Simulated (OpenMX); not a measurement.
The system is ZrAs.

```
CELL_PARAMETERS angstrom
3.10380 0.00000 0.00000
-1.55190 2.68797 0.00000
0.00000 0.00000 5.40108
ATOMIC_POSITIONS crystal
Zr 0.00000 0.00000 0.00000
As 0.00000 0.00000 0.50000
```

The cell was built by a generator and needn't be a form met in nature.

Base run:

| Item | Value |
| --- | --- |
| Program | OpenMX 3.8.5 |
| Functional | PBE |
| Dispersion | D3 |
| Potentials or basis | OpenMX 2013 PBE set, Zr7.0-s3p2d2, As7.0-s3p2d2, grid cutoff 500 Ry |
| k mesh | 7 × 7 × 5 |
| Occupations | fermi-dirac, width 0.05 eV |
| Spin | no spin polarisation |

Its results: band gap on the k mesh none (metal or under the smearing width); pressure -1.7 GPa.

Question: After a change of settings the same cell gave: band gap on the k mesh none (metal or under the smearing width); pressure -2.7 GPa. Which change was it?
A. dispersion from D3 to D4
B. dispersion from D3 to D3(BJ)
C. dispersion from D3 to none

Answer: B.

Caveats: the basis of atomic orbitals isn't converged, which shifts pressures, moduli and gaps; pairwise dispersion overbinds metals, which lowers pressure and volume.

Wall time of the runs with 2 atoms in the input: PBE+D3 single point, 75 s; PBE+D3(BJ) single point, 75 s; PBE single point, 76 s; PBE+D4 single point, 76 s. They ran on one thread of Arm Neoverse V1. This isn't a like-for-like benchmark. The hosts were shared with other jobs.
